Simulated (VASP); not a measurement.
The system is BiSe.

```xyz
2
Lattice="3.4769 0.0000 0.0000 0.0000 3.4769 0.0000 0.0000 0.0000 3.4769" Properties=species:S:1:pos:R:3 pbc="T T T"
Bi    0.0000    0.0000    0.0000
Se    1.7385    1.7385    1.7385
```

The cell was built by a generator and needn't be a form met in nature.

| Quantity | Value |
| --- | --- |
| Program | VASP 6.6.1 |
| Task | relaxation of cell and atoms |
| Functional | PBEsol |
| Potentials or basis | VASP PAW PBE potentials, release 64 (Bi_d, Se) |
| Cutoff | 600 eV |
| k mesh | 8 × 8 × 8 |
| Occupations | gaussian, width 0.03 eV |
| Spin | no spin polarisation |

At the start: pressure 15.8 GPa; volume 21.02 Å³/atom.

How do energy, volume and symmetry change on relaxing?

Over 4 steps the energy falls by 144.3 meV/atom and the volume is 24.33 Å³/atom (+15.8 %); space group Pm-3m (No. 221, to 0.05 Å).

The path:
| step | energy change (eV) | largest force (eV/Å) | pressure (GPa) | volume (Å³) |
| --- | --- | --- | --- | --- |
| 1 | 0.0000 | 0.0000 | 15.80 | 42.03 |
| 2 | -0.0863 | 0.0000 | -7.79 | 55.94 |
| 3 | -0.2885 | 0.0000 | -0.23 | 48.81 |
| 4 | -0.2886 | 0.0000 | 0.01 | 48.67 |

Final structure:
```yaml
crystal:
  lattice:
    - [3.65101, 0.00000, 0.00000]
    - [0.00000, 3.65101, 0.00000]
    - [0.00000, 0.00000, 3.65101]
  atoms:
    - { symbol: Bi, position: [0.00000, 0.00000, 0.00000] }
    - { symbol: Se, position: [0.50000, 0.50000, 0.50000] }
```

Caveat: the volume moved by over 15 % at a fixed basis, so the end points are rough; the PAW data sets were made with another functional, which shifts forces and pressure a little.

The PBEsol cell relaxation behind this (2 atoms in its input) took 48 s of wall time on one MPI rank of Intel Xeon Platinum 8488C (Sapphire Rapids). The command was `mpirun -np 1 vasp_std > vasp.out`. The host was shared with other jobs.
